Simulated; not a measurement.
Method: DFT PBE, scalar-relativistic, plane waves, PAW. Cutoff 420 eV, Γ-centred meshes of about 0.25 Å⁻¹ or finer for metals and 0.3 Å⁻¹ for insulators (2π included), Gaussian smearing. No spin polarisation.

All energies are static (0 K, no zero-point motion).

Compare these two cells of CsRu4, each relaxed at this level.

A.

Space group P6/mmm (No. 191). a = 4.191 Å, b = 4.191 Å, c = 8.699 Å, α = 90.00°, β = 90.00°, γ = 120.00°
```json
{"atom": "Cs", "site": "1a", "symmetry": "6/mmm", "x": "0.0000", "y": "0.0000", "z": "0.0000"}
{"atom": "Ru", "site": "4h", "symmetry": "3m.", "x": "0.3333", "y": "0.6667", "z": "0.6318"}
```

B.

Space group P4/mmm (No. 123). a = 5.681 Å, b = 5.681 Å, c = 12.844 Å, α = 90.00°, β = 90.00°, γ = 90.00°
| atom | site | symmetry | x | y | z |
| --- | --- | --- | --- | --- | --- |
| Cs | 2g | 4mm | 0.0000 | 0.0000 | 0.2285 |
| Ru | 8t | .m. | 0.2054 | 0.5000 | 0.5959 |

**Question.** Which form is favoured at zero pressure, and by what margin per atom?

**Answer.** A is lower, by 24 meV/atom. A has space group P6/mmm (No. 191), 26.5 Å³/atom and no gap on its mesh; B has space group P4/mmm (No. 123), 41.5 Å³/atom and no gap. Counting all near atoms (those within 1.25 times the shortest distance at each site), A has Cs 18, Ru 4 and B has Cs 8, Ru 4. The denser one is the lower, and pressure would at first widen the difference. Even the lower one lies +0.90 eV/atom against the reference forms of the elements (uncorrected), so neither is stable at this level. Both come from trial cells of a structure search, whose lowest cell (P-3m1, 25.9 Å³/atom) lies 17 meV/atom below the lower of the two.

The k mesh leaves some 4 meV/atom of noise in the energy of each metallic cell. Trial moments fell under 0.15 μB along the way in P6/mmm and P4/mmm; another start might hold them. With atoms moved at random, A (by 17 meV/atom) fell into a lower structure. B had no clear such test and can be a saddle point. Some candidate types were left out of the draw beforehand, so a known form may be missing.

Wall-clock times, where recorded: PBE single point (2 runs, 5 to 10 atoms), 17 to 73 s each on one thread; PBE cell relaxation (3 runs, 5 to 10 atoms), 81 s to 4 min each on 1 to 4 threads; PBE phonon run, 5.9 min on 3 threads. They ran on Arm Neoverse V2. Launch command of the longest: `dft run input.yaml --threads 3 --pin off --max-ram 7680MiB --backend cpu --events-out ev --progress --plain --runs-dir out`. The times give a sense of scale, and aren't a controlled comparison. The hosts were shared, and the program was a development build.
